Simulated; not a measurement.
**G0W0 on several functionals: AlN (P6_3mc)**

How much of the starting functional survives in the G0W0 gap of AlN (P6_3mc)?

Calculated with an electronic-structure code; G0W0 on several functionals, plane waves, PAW.

The database entry behind the starting cell differs from later determinations by our own check (inner coordinate u about 0.002 short), so it need not match the best structure at ambient conditions.

In doubt: masses and optical values from hybrid runs of this build are listed as unsure (step 5), which bears on the screening that GW takes from such a start.

### 1. The starting structure

Symmetry: P6_3mc, No. 186, hexagonal system. The conventional cell has a = 3.113 Å, b = 3.113 Å, c = 4.981 Å, α = 90.00°, β = 90.00°, γ = 120.00°. Nearest to Al lie 4 N at 1.89 Å. Nearest to N lie 4 Al at 1.89 Å. Farther neighbours and most contacts between anions are not listed.

As a file:

```cif
data_structure
_symmetry_space_group_name_H-M 'P 1'
_symmetry_Int_Tables_number 1
_cell_length_a 3.1130
_cell_length_b 3.1130
_cell_length_c 4.9810
_cell_angle_alpha 90.000
_cell_angle_beta 90.000
_cell_angle_gamma 120.000
_cell_volume 41.80
loop_
_atom_site_label
_atom_site_type_symbol
_atom_site_fract_x
_atom_site_fract_y
_atom_site_fract_z
_atom_site_occupancy
Al1 Al 0.33333 0.66667 0.00000 1
Al2 Al 0.66667 0.33333 0.50000 1
N3 N 0.33333 0.66667 0.38000 1
N4 N 0.66667 0.33333 0.88000 1
```

The cell and positions come from the Crystallography Open Database and are kept as given unless a step says otherwise.

### 2. G0W0 on PBE

Now the one-shot GW correction: screening in the RPA, then the self-energy of the levels asked for. This step takes PAW set soft_1 files.

This step: G0W0 on PBE, plane waves, PAW; PAW set soft_1.

The input, input.yaml:

```yaml
crystal:
  lattice:
    - [3.113, 0.0, 0.0]
    - [-1.5565, 2.695937082, 0.0]
    - [0.0, 0.0, 4.981]
  atoms:
    - { symbol: Al, position: [0.3333333333, 0.6666666667, 0.0] }
    - { symbol: Al, position: [0.6666666667, 0.3333333333, 0.5] }
    - { symbol: "N", position: [0.3333333333, 0.6666666667, 0.38] }
    - { symbol: "N", position: [0.6666666667, 0.3333333333, 0.88] }
kpoints:
  mp_grid: { grid: [6, 6, 4] }
hamiltonian:
  xc: pbe
  pseudopotentials: { kind: paw, paw: { folder: soft_1 } }
scf:
  occupations: { method: fixed }
gw:
  n_empty_bands: 94
  ecut_chi: 100
  qp_bands: [v2, c2]
  qp_kpoints: band_edges
  screening: { model: contour_deformation }
```

On the command line:

```sh
$ dft run input.yaml --threads 3 --pin off --max-ram 92160MiB --backend cuda --events-out ev --progress --plain --runs-dir out --devices 1 --max-vram 13GiB
```

Numbers of over 12 decimals in the logs are rounded to 6 here.

Output:

```text
GPUs: using 1 of 1 available (devices: 1).
Engine: dft, x86_64-unknown-linux-gnu
Pseudopotentials: kind: paw
Pseudopotential: Al, paw, valence charge 3, recommended cutoff 420 eV (normal), soft_1/Al.paw
Pseudopotential: N, paw, valence charge 5, recommended cutoff 420 eV (normal), soft_1/N.paw
Functional definition: PBE
  parameter kappa = 0.804
  parameter beta = 0.066725
  exchange = pbe_x(kappa = kappa, mu = beta*pi^2/3)
  correlation = pbe_c(beta = beta)
device memory: the entry about to start is reckoned to put 0.5 GiB on a device that reports 37.4 GiB free (of which the cap on the GPU budget leaves the run 13.0 GiB)
GPU FFT provider: cuFFT
GPU libraries: cuBLAS 13.8.2, cuFFT 12.4.0, cuSOLVER 12.3.4
Crystal: 4 atoms, lattice volume = 41.803 Å³
Basis set: ecut = 420 eV, 809 PW (Γ)
Bands: 12, of which v1, the nominal top of the filled ones, is band 8 counted from 1 (7 counted from 0)
Symmetry: 12 space group operations
Space group: P63mc (ITA 186), of the structure as read, at distance tolerance 3.5e-5 Å
k-points: 21 of 144 (time reversal used)
Non-local potential: Al, projectors of the file, l = 0: 2, l = 1: 2, l = 2: 1
Non-local potential: N, projectors of the file, l = 0: 2, l = 1: 2, l = 2: 1
PAW form: soft (Blöchl's): semilocal exchange-correlation on the pseudo side does not see the compensation charge
PAW one-centre angular grid: Al, 110 points (default); XC on 64 Gauss nodes
PAW one-centre angular grid: N, 110 points (default); XC on 64 Gauss nodes
Initial density: superposition of atomic densities (chi_scale 0.1, normalization cell, long waves kept (reshape's long-wave potential 0.00 eV rms))
Initial wavefunctions: pseudopotential atomic-orbital guess
GPU buffer pool allocated for 20736 grid points (all kernels)
GPU transforms: local potential and band sums: pruned to the plane-wave sphere, on 24×24×36
Functional: x = pbe(κ = 0.804, μ = 0.219515), c = pbe(β = 0.066725)
SCF iter   1: F=—  HF=-1851.407366 eV  |F-HF|=—  |Δ(HF+E_count)|=         —  Δρ=1.39e-1  dr2=9.84e0  ethr=3.10e-3  ⟨swp⟩=4.8  Hψ=1366  notcnv=0  defer=10
preconditioner: auto → none  [insulator: Δε(μ)=5.473 eV  Ē_g=14.253 eV  n_scr=2 (ndim 8)  ℏωp=23.0 eV  f_vac=0.000  ε∞_Penn≈3.6]
SCF iter   2: F=—  HF=-1848.928367 eV  |F-HF|=—  |Δ(HF+E_count)|=    2.48e0  Δρ=7.66e-2  dr2=1.45e0  ethr=3.10e-3  ⟨swp⟩=3.0  Hψ=755  notcnv=0  defer=37
SCF iter   3: F=—  HF=-1848.520590 eV  |F-HF|=—  |Δ(HF+E_count)|=   4.08e-1  Δρ=2.33e-2  dr2=1.15e-1  ethr=3.10e-3  ⟨swp⟩=2.3  Hψ=614  notcnv=0  defer=38
SCF iter   4: F=—  HF=-1848.508347 eV  |F-HF|=—  |Δ(HF+E_count)|=   1.22e-2  Δρ=1.38e-3  dr2=3.99e-4  ethr=7.19e-4  ⟨swp⟩=2.0  Hψ=294  notcnv=0  defer=42
SCF iter   5: F=—  HF=-1848.508201 eV  |F-HF|=—  |Δ(HF+E_count)|=   1.47e-4  Δρ=3.70e-4  dr2=1.43e-5  ethr=2.49e-6  ⟨swp⟩=2.1  Hψ=402  notcnv=0  defer=42
SCF iter   6: F=—  HF=-1848.508205 eV  |F-HF|=—  |Δ(HF+E_count)|=   4.74e-6  Δρ=2.94e-5  dr2=2.35e-7  ethr=8.92e-8  ⟨swp⟩=2.0  Hψ=420  notcnv=0  defer=1
SCF iter   7: F=-1848.508205 eV  HF=-1848.508205 eV  |F-HF|=1.96e-9  |Δ(HF+E_count)|=   7.05e-8  Δρ=2.65e-6  dr2=1.58e-9  ethr=6.25e-10  ⟨swp⟩=4.1  Hψ=1133  notcnv=0
SCF 1 converged in 7 iterations: F = -1848.508205 eV  dr2 = 1.58e-9
  greatest PAW one-centre occupation: 0.789 electrons in one spin orbital (limit 2), on the N atom at site 3 (counted from 0), in its partial waves of l = 0
device memory: the entry about to start is reckoned to put 0.5 GiB on a device that reports 37.0 GiB free (of which the cap on the GPU budget leaves the run 13.0 GiB)
NSCF: frozen V_eff on 21 k-points, pencils in batches of 32, up to order 48
the band table was solved once the SCF had ended and its energy, with any forces and stress, was formed, with the checks that follow a solve (1550 applications of the Hamiltonian). They found nothing against the state; the energy, forces and stress were not computed again (output.eigenvalues in the input reference)
device memory: the entry about to start is reckoned to put 2.0 GiB on a device that reports 35.1 GiB free (of which the cap on the GPU budget leaves the run 13.0 GiB)
NSCF: frozen V_eff on 21 k-points
G₀W₀ screening: q 1/21
[... further progress lines ...]
SCF converged after 7 iterations
Free energy (F): -1848.508205 eV
Harris-Foulkes:  -1848.508205 eV  (|F-HF|=1.96e-9)
Internal energy: -1848.508205 eV  (E = F + TS)
E sigma→0 (E₀):  -1848.508205 eV
Fermi energy:    7.112566 eV
--- Per-component energies (eV) ---
  E_band       = 30.290657
  E_kinetic    = 313.411637
  E_local      = -420.951055  (includes V_loc(G=0)·N_el)
  E_nonlocal   = 89.108486
  E_hartree    = 155.484674
  E_xc         = -198.151116
  E_vxc        = -214.040176  (∫ρ·V_xc dr)
  E_paw        = -1195.749342  (= ΣΔE_a)
  E_vpaw       = -48.209650  (= ΣTr[D̂ρ^β])
  E_aug_tail   = 0.001782  (compensation charges beyond the density's cutoff)
  E_ewald      = -591.663270
  E_smearing   = -0.000000  (= −TS)
  E_closure    = 0.000000  (closes the sum)
  Σ components = -1848.508205   (vs F -1848.508205, Δ=0.00e0)
--- Band table (eV; the first three rows and the last of 21) ---
  k-point 0: bands = [... 4 lower, 6.2847, 6.9331, 6.9331, 7.1126, 11.3260, 13.7812, 17.7273, 18.2821]
  k-point 1: bands = [... 4 lower, 6.3749, 6.3749, 6.8333, 6.8333, 12.2816, 13.8987, 17.3977, 18.2493]
  k-point 2: bands = [... 4 lower, 6.5992, 6.5992, 6.5992, 6.5992, 13.5800, 13.5800, 17.4644, 17.4644]
  k-point 20: bands = [... 4 lower, 3.2960, 3.2960, 6.3358, 6.3358, 14.5445, 14.5445, 14.9799, 14.9799]
--- G₀W₀: contour deformation, 6 samples at zero and on the imaginary axis and 2 off it, 144 q-points, 94 empty bands' worth ---
  eigenvalues of the whole cell's RPA ε∞ on this k-mesh (on a slab, of 1 + 4πα/V) = 4.2302, 4.2302, 4.3820; static W/v taken at q = 0 is 0.233998
  bands read: the sum over 102 bands ends inside a degenerate multiplet in 2 slots, whose members it reads at an even weight; the widest, k=0: bands 102 to 103 (counted from 1) at 1/2 each
  gw.qp_kpoints: band_edges: 15 of 21 stored k-points solved, in 1 pass; an edge of the gap read off the rows below is read off those points alone
    valence top: of the k-points left out ik 13 came nearest to being solved in a further pass, in band 8 (counted from 1, as in the quasiparticle table): it holds the edge there only if its correction is more favourable than any solved in that band by at least 0.533 eV; those differ by 0.310 eV
    conduction bottom: of the k-points left out ik 16 came nearest to being solved in a further pass, in band 9 (counted from 1, as in the quasiparticle table): it holds the edge there only if its correction is more favourable than any solved in that band by at least 1.281 eV; those differ by 0.500 eV
    ik  band        ε_KS         Σx   Σc(E_QP)       V_xc       Z   E_QP_lin       E_QP  E_QP is
     0     7      6.9331   -21.7172     3.3367   -17.6723  0.7845     6.2204     6.2249  root
     0     8      7.1126   -21.7778     3.2893   -17.8132  0.7846     6.4332     6.4373  root
     0     9     11.3260    -9.8000    -3.8038   -14.4586  0.8187    12.1856    12.1808  root
     0    10     13.7812    -7.9362    -4.3423   -13.2051  0.8241    14.7145    14.7078  root
     1     7      6.8333   -21.7205     3.3677   -17.6285  0.7840     6.1042     6.1090  root
     1     8      6.8333   -21.7205     3.3677   -17.6285  0.7840     6.1042     6.1090  root
     1     9     12.2816   -10.1396    -3.8648   -14.9413  0.8124    13.2248    13.2185  root
     1    10     13.8987    -8.2310    -4.3634   -13.5497  0.8200    14.8613    14.8540  root
     2     7      6.5992   -21.7176     3.4322   -17.5255  0.7829     5.8339     5.8393  root
     2     8      6.5992   -21.7176     3.4322   -17.5255  0.7829     5.8339     5.8393  root
     2     9     13.5800    -9.3681    -4.2526   -14.6350  0.8099    14.6029    14.5943  root
     2    10     13.5800    -9.3681    -4.2526   -14.6350  0.8099    14.6029    14.5943  root
     3     7      6.8546   -21.7931     3.3677   -17.7069  0.7840     6.1314     6.1361  root
     3     8      6.9424   -21.7515     3.3330   -17.7166  0.7838     6.2360     6.2405  root
     3     9     12.6096   -10.1142    -3.9270   -15.0060  0.8106    13.5814    13.5745  root
     3    10     14.8408    -7.8874    -4.4971   -13.3810  0.8175    15.8459    15.8373  root
     4     7      6.5865   -21.5298     3.3931   -17.3739  0.7829     5.8183     5.8238  root
     4     8      6.6967   -21.7215     3.3994   -17.5773  0.7834     5.9468     5.9519  root
     4     9     13.0445    -9.6099    -4.0529   -14.6306  0.8097    14.0196    14.0122  root
     4    10     14.8689    -8.2348    -4.5402   -13.7986  0.8100    15.9023    15.8924  root
     6     7      6.2504   -21.2754     3.4185   -17.0524  0.7817     5.4394     5.4458  root
     6     8      6.5971   -21.7673     3.4287   -17.5800  0.7829     5.8331     5.8385  root
     6     9     13.3685    -7.1733    -4.2228   -12.2017  0.8205    14.1794    14.1742  root
     6    10     13.8267    -6.1736    -4.3292   -11.2567  0.8195    14.5854    14.5805  root
[...]
18     7      4.7478   -20.7530     3.7444   -16.0235  0.7722     3.7506     3.7628  root
    18     8      4.7478   -20.7530     3.7444   -16.0235  0.7722     3.7506     3.7628  root
    18     9     12.1787    -4.8696    -4.0984    -9.4826  0.8335    12.6952    12.6933  root
    18    10     15.4790    -7.6643    -4.7022   -13.4152  0.7944    16.5404    16.5277  root
    20     7      6.3358   -21.7364     3.4741   -17.4712  0.7813     5.5385     5.5447  root
    20     8      6.3358   -21.7364     3.4741   -17.4712  0.7813     5.5385     5.5447  root
    20     9     14.5445    -6.8458    -4.4833   -12.2056  0.8062    15.4287    15.4211  root
    20    10     14.5445    -6.8458    -4.4833   -12.2056  0.8062    15.4287    15.4211  root
```

Elapsed: 14 s, on 1 × NVIDIA H100 80GB HBM3 (shared by 6 runs) with 3 threads of AMD EPYC 7R13 (Zen 3), shared host; peak memory 1 GiB.

The column dr2 measures how far the density is from self-consistency, as an energy; F and HF (Harris–Foulkes) agree once it is small.

Numbers from this step:

| Quantity | Value |
| --- | --- |
| bands summed | 102 |
| RPA ε∞ on this mesh (eigenvalues) | 4.230, 4.230, 4.382 |
| plane waves in the screening matrix | 99 |
| q-points in the mesh | 144 |
| G0W0 gap on the mesh | 5.744 eV |
| k of the valence top | 0, 0, 0 |
| k of the conduction bottom | 0, 0, 0 |
| starting gap on the mesh | 4.213 eV |
| Z at the valence top | 0.7846 |
| Z at the conduction bottom | 0.8187 |
| least direct G0W0 gap on the computed points | 5.744 eV |

The gap on the mesh goes from 4.21 eV to 5.74 eV, a correction of +1.53 eV. Between the two edge states, bare exchange in place of the xc potential would open the gap by 8.62 eV, and correlation takes back 7.09 eV.

### 3. G0W0 on LDA

One-shot GW remembers its start. Another functional's orbitals and levels show by how much.

This step: G0W0 on LDA, plane waves, PAW; PAW set soft_1.

Changes to input.yaml since step 2:

```diff
@@ -13,4 +13,4 @@
 hamiltonian:
-  xc: pbe
-  pseudopotentials: { kind: paw, paw: { folder: soft_1 } }
+  xc: lda
+  pseudopotentials: { kind: paw, paw: { folder: soft_1 }, xc_functional: pbe }
 scf:
```

Output:

```text
GPUs: using 1 of 1 available (devices: 1).
[...]
GPU FFT provider: cuFFT
GPU libraries: cuBLAS 13.8.2, cuFFT 12.4.0, cuSOLVER 12.3.4
Crystal: 4 atoms, lattice volume = 41.803 Å³
Basis set: ecut = 420 eV, 809 PW (Γ)
Bands: 12, of which v1, the nominal top of the filled ones, is band 8 counted from 1 (7 counted from 0)
Symmetry: 12 space group operations
[...]
k-points: 21 of 144 (time reversal used)
[...]
GPU buffer pool allocated for 20736 grid points (all kernels)
[...]
SCF iter   1: F=—  HF=-1782.649088 eV  |F-HF|=—  |Δ(HF+E_count)|=         —  Δρ=1.33e-1  dr2=9.09e0  ethr=3.10e-3  ⟨swp⟩=4.8  Hψ=1380  notcnv=0  defer=13
[...]
SCF iter   6: F=-1779.695783 eV  HF=-1779.695783 eV  |F-HF|=2.94e-8  |Δ(HF+E_count)|=   5.19e-6  Δρ=1.81e-5  dr2=7.56e-8  ethr=6.25e-10  ⟨swp⟩=3.0  Hψ=1285  notcnv=0
SCF 1 converged in 6 iterations: F = -1779.695783 eV  dr2 = 7.56e-8
[...]
NSCF: frozen V_eff on 21 k-points, pencils in batches of 32, up to order 48
[...]
NSCF: frozen V_eff on 21 k-points
G₀W₀ screening: q 1/21
[... further progress lines ...]
SCF converged after 6 iterations
Free energy (F): -1779.695783 eV
[...]
Internal energy: -1779.695783 eV  (E = F + TS)
E sigma→0 (E₀):  -1779.695783 eV
Fermi energy:    6.815459 eV
[...]
--- Band table (eV; the first three rows and the last of 21) ---
  k-point 0: bands = [... 4 lower, 5.9833, 6.6373, 6.6373, 6.8155, 11.0525, 13.3703, 17.2936, 17.7869]
  k-point 1: bands = [... 4 lower, 6.0743, 6.0743, 6.5366, 6.5366, 11.9832, 13.5024, 16.9576, 17.7586]
  k-point 2: bands = [... 4 lower, 6.3005, 6.3005, 6.3005, 6.3005, 13.2358, 13.2358, 16.9892, 16.9892]
  k-point 20: bands = [... 4 lower, 2.9571, 2.9571, 6.0309, 6.0309, 14.1198, 14.1198, 14.5605, 14.5605]
[...]
0     7      6.6373   -21.6792     3.2887   -17.8404  0.7830     6.0845     6.0872  root
     0     8      6.8155   -21.7470     3.2454   -17.9831  0.7830     6.2945     6.2969  root
     0     9     11.0525    -9.9096    -3.8680   -14.7771  0.8163    12.0588    12.0520  root
     0    10     13.3703    -8.0291    -4.4279   -13.6562  0.8222    14.5811    14.5696  root
     1     7      6.5366   -21.6825     3.3192   -17.7985  0.7825     5.9689     5.9718  root
     1     8      6.5366   -21.6825     3.3192   -17.7985  0.7825     5.9689     5.9718  root
     1     9     11.9832   -10.2157    -3.9411   -15.2509  0.8101    13.0861    13.0773  root
     1    10     13.5024    -8.3073    -4.4490   -13.9650  0.8183    14.7231    14.7110  root
[...]
20     7      6.0309   -21.7005     3.4256   -17.6517  0.7798     5.4039     5.4077  root
    20     8      6.0309   -21.7005     3.4256   -17.6517  0.7798     5.4039     5.4077  root
    20     9     14.1198    -6.9187    -4.5830   -12.6642  0.8045    15.2963    15.2823  root
    20    10     14.1198    -6.9187    -4.5830   -12.6642  0.8045    15.2963    15.2823  root
```

Wall time 14 s (1 × NVIDIA H100 80GB HBM3 (shared by 6 runs) with 3 threads); peak memory 1 GiB; 18 s of CPU time.

This step gave:

- bands summed: 102
- RPA ε∞ on this mesh (eigenvalues): 4.311, 4.311, 4.456
- plane waves in the screening matrix: 99
- q-points in the mesh: 144
- G0W0 gap on the mesh: 5.755 eV
- k of the valence top: 0, 0, 0
- k of the conduction bottom: 0, 0, 0
- starting gap on the mesh: 4.237 eV
- Z at the valence top: 0.7830
- Z at the conduction bottom: 0.8163
- least direct G0W0 gap on the computed points: 5.755 eV

Against the run with 6×6×4 mesh, 94 empty bands, screening to 100 eV, PAW set soft_1 files on PBE, the gap moves by +0.012 eV, while the start moved by +0.02 eV.

### 4. G0W0 on r2SCAN

This step: G0W0 on r2SCAN, plane waves, PAW; PAW set soft_1.

Changes to input.yaml since step 3:

```diff
@@ -13,4 +13,4 @@
 hamiltonian:
-  xc: lda
-  pseudopotentials: { kind: paw, paw: { folder: soft_1 }, xc_functional: pbe }
+  xc: r2scan
+  pseudopotentials: { kind: paw, paw: { folder: soft_1 } }
 scf:
```

Output:

```text
GPUs: using 1 of 1 available (devices: 1).
[...]
GPU FFT provider: cuFFT
GPU libraries: cuBLAS 13.8.2, cuFFT 12.4.0, cuSOLVER 12.3.4
Crystal: 4 atoms, lattice volume = 41.803 Å³
Basis set: ecut = 500 eV, 1087 PW (Γ), exchange–correlation on 96×96×160 points (64 copies of the dense FFT grid, shifted against one another)
Bands: 12, of which v1, the nominal top of the filled ones, is band 8 counted from 1 (7 counted from 0)
[...]
1    10     14.4315    -8.0404    -4.1943   -12.9356  0.8321    15.1359    15.1325  root
[...]
20     7      6.0544   -21.7783     3.3457   -17.8113  0.7955     5.4298     5.4331  root
    20     8      6.0544   -21.7783     3.3457   -17.8113  0.7955     5.4298     5.4331  root
    20     9     15.0001    -6.6190    -4.2929   -11.5742  0.8198    15.6661    15.6623  root
    20    10     15.0001    -6.6190    -4.2929   -11.5742  0.8198    15.6661    15.6623  root
[key lines of the parts left out:]
SCF converged after 6 iterations
Free energy (F): -1856.969541 eV
Fermi energy:    6.852334 eV
```

Run time: 23 s. Hardware: 1 × NVIDIA H100 80GB HBM3 (shared by 6 runs) with 3 threads; peak memory 1.1 GiB.

Numbers from this step:

```yaml
bands_summed: 102
rpa_eps_infinity_on_this_mesh_eigenvalues: 3.811, 3.811, 3.942
plane_waves_in_the_screening_matrix: 99
g0w0_gap_on_the_mesh: 6.085 eV
k_of_the_valence_top: 0, 0, 0
k_of_the_conduction_bottom: 0, 0, 0
starting_gap_on_the_mesh: 4.851 eV
least_direct_g0w0_gap_on_the_computed_points: 6.085 eV
```

Against the run with 6×6×4 mesh, 94 empty bands, screening to 100 eV, PAW set soft_1 files on LDA, the gap moves by +0.33 eV, while the start moved by +0.61 eV.

### 5. G0W0 on HSE06

This step: G0W0 on HSE06, plane waves, PAW; PAW set soft_1.

Changes to input.yaml since step 4:

```diff
@@ -13,3 +13,3 @@
 hamiltonian:
-  xc: r2scan
+  xc: hse06
   pseudopotentials: { kind: paw, paw: { folder: soft_1 } }
```

Output:

```text
GPUs: using 1 of 1 available (devices: 1).
[...]
davidson cushion auto → on  (no smearing: the cushion is to keep the highest requested band from converging to the state above it; pin scf.eigensolver.cushion to override)
[...]
GPU FFT provider: cuFFT
GPU libraries: cuBLAS 13.8.2, cuFFT 12.4.0, cuSOLVER 12.3.4
Crystal: 4 atoms, lattice volume = 41.803 Å³
Basis set: ecut = 420 eV, 809 PW (Γ)
[...]
1     9     12.7622    -9.6565    -3.7402   -14.1190  0.8362    13.4874    13.4845  root
     1    10     14.4767    -7.9715    -4.1165   -12.7772  0.8426    15.1688    15.1659  root
[...]
20     7      5.3437   -21.7439     3.1469   -18.4050  0.8085     5.1515     5.1518  root
    20     8      5.3437   -21.7439     3.1469   -18.4050  0.8085     5.1515     5.1518  root
    20     9     15.1022    -6.5009    -4.2131   -11.3187  0.8313    15.7095    15.7069  root
    20    10     15.1022    -6.5009    -4.2131   -11.3187  0.8313    15.7095    15.7069  root
[key lines of the parts left out:]
Free energy (F): -1849.437205 eV
Fermi energy:    6.194256 eV
```

Run time: 42 s. Hardware: 1 × NVIDIA H100 80GB HBM3 (shared by 6 runs) with 3 threads; peak memory 1.3 GiB.

This step gave:

- bands summed: 102
- RPA ε∞ on this mesh (eigenvalues): 3.578, 3.578, 3.689
- plane waves in the screening matrix: 99
- G0W0 gap on the mesh: 6.377 eV
- k of the valence top: 0, 0, 0
- k of the conduction bottom: 0, 0, 0
- starting gap on the mesh: 5.581 eV
- least direct G0W0 gap on the computed points: 6.377 eV

Against the run with 6×6×4 mesh, 94 empty bands, screening to 100 eV, PAW set soft_1 files on r2SCAN, the gap moves by +0.29 eV, while the start moved by +0.73 eV.

(Part 1 of 2 ends here.)

[Paths, hosts, dates, memory and timing lines, banners, echoed tables and standing remarks are left out of the program output.]

[Logs are printed without paths, hosts, clocks, repeated set-up lines and the standing remarks that a program may print on its own settings, such as how far it seeks lower states.]

[Runs of the session that timed out or met a known fault of the program may be left out.]

[Cells called generated may have been cut or substituted from an entry of the Crystallography Open Database or the Materials Project.]

[Hosts, paths, dates, database ids (printed as entryN), source tags and the programs' standing remarks are cut or masked in the printed files.]
